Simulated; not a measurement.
Energy ranking of Si2Sb5Se structures

Computed with an electronic-structure code, DFT PBE, scalar-relativistic, plane waves, PAW. Settings: cutoff 420 eV, Γ-centred meshes spaced at most about 0.3 Å⁻¹, and about 0.25 Å⁻¹ or finer for metals (2π included), Gaussian smearing. No spin polarisation.

Energies over the elements count from the elements' standard structures at the same level, with no fitted energy shifts.

Temperature and zero-point effects are left out. Only the structures computed here compete, so a lower one can exist. For metals, differences of a few meV/atom aren't resolved. Weakly bound directions are ill-defined at this level, which has no dispersion term (P3m1 at 31.1 Å³/atom, P3m1 at 31.5 Å³/atom), and this can change margins and order among such cells. These runs have no spin–orbit coupling, which can matter for Sb. The reference form of Se is held partly by dispersion forces, which this level lacks.

Invented guesses were relaxed alike, and ends that match in structure were merged. ΔE counts from the first row. Coordination counts Sb or Si atoms around Se (for each partner element, those within 1.25 times its shortest distance or 1.15 times the sum of covalent radii, where it is the nearest in units of that sum or under 1.3; a plus sign parts groups by distance over the sum of covalent radii; the shortest distance is added where it exceeds 1.18 times the sum of covalent radii). The ends were matched against large subsets of the Crystallography Open Database and the Materials Project, so a missing match doesn't prove that a structure is unreported.

| # | reached from | type and space group | atoms | Å³/atom | coordination | ΔE (meV/atom) | gap on mesh (eV) | in databases |
| --- | --- | --- | --- | --- | --- | --- | --- | --- |
| 1 | a cell proposed by chemical analogy | P3m1 (No. 156) | 8 | 31.1 | Se 3 | 0 | 0.00 | no match |
| 2 | a cell proposed by chemical analogy | P3m1 (No. 156) | 8 | 31.5 | Se 3 | 29 | 0.00 | no match |
| 3 | a cell proposed by chemical analogy | R-3m (No. 166) | 8 | 25.3 | Se 6 | 53 | 0.00 | no match |
| 4 | a relaxed cell, shaken at random and relaxed again | Cm (No. 8) | 8 | 28.4 | Se 4 | 65 | 0.00 | no match |
| 5 | Li2BiF5 type (I4/m) | I4/m (No. 87) | 8 | 27.3 | Se 6 | 71 | 0.00 | no match |
| 6 | a cell proposed by chemical analogy | P4mm (No. 99) | 8 | 26.6 | Se 5+1 | 91 | 0.00 | no match |
| 7 | random cell | P-3m1 (No. 164) | 8 | 25.6 | Se 6 from 2.8 Å | 101 | 0.00 | no match |
| 8 | random cell | I4/mmm (No. 139) | 8 | 26.2 | Se 2+4 | 132 | 0.00 | no match |
| 9 | random cell | I4/mmm (No. 139) | 8 | 25.9 | Se 6 | 151 | 0.00 | no match |

The lowest: Space group P3m1 (No. 156), trigonal, a = 4.151 Å, c = 16.657 Å. Si on its first site is surrounded by 1 Si at 2.38 Å and 3 Sb at 2.67 Å; around Si on its second site lie 1 Si at 2.38 Å and 3 Se at 2.50 Å; around Sb on its first site lie 3 Si at 2.67 Å; Sb on its second site has 3 Sb at 2.89 Å; Se is surrounded by 3 Si at 2.50 Å; 3 more sites not described. Its energy over the elements is +0.09 eV/atom. A positive value: parting into the elements would lower its energy. An observed structure of this formula, if there is one, may be missing.

```yaml
crystal:
  lattice:
    - [4.15068, 0.00000, 0.00000]
    - [-2.07534, 3.59459, 0.00000]
    - [0.00000, 0.00000, 16.65732]
  atoms:
    - { symbol: Si, position: [0.33333, 0.66667, 0.09337] }
    - { symbol: Si, position: [0.33333, 0.66667, 0.23629] }
    - { symbol: Sb, position: [0.00000, 0.00000, 0.02288] }
    - { symbol: Sb, position: [0.00000, 0.00000, 0.72828] }
    - { symbol: Sb, position: [0.33333, 0.66667, 0.82542] }
    - { symbol: Sb, position: [0.33333, 0.66667, 0.47653] }
    - { symbol: Sb, position: [0.66667, 0.33333, 0.57360] }
    - { symbol: Se, position: [0.00000, 0.00000, 0.27862] }
```

The second: Space group P3m1 (No. 156), trigonal, a = 4.182 Å, c = 16.619 Å. Si on its first site has 1 Si at 2.37 Å and 3 Sb at 2.68 Å; around Si on its second site lie 1 Si at 2.37 Å and 3 Sb at 2.68 Å; around Sb on its first site lie 3 Si at 2.68 Å; Se has 3 Sb at 2.73 Å; 4 more sites not described. Counting Sb or Si atoms around Se, the first and the second both have Se 3. The first and the second both hold Si–Si pairs and Sb–Sb nets. Cells relaxed within their symmetry can be saddle points. Some candidate types were left out of the draw beforehand, so a known form may be missing.
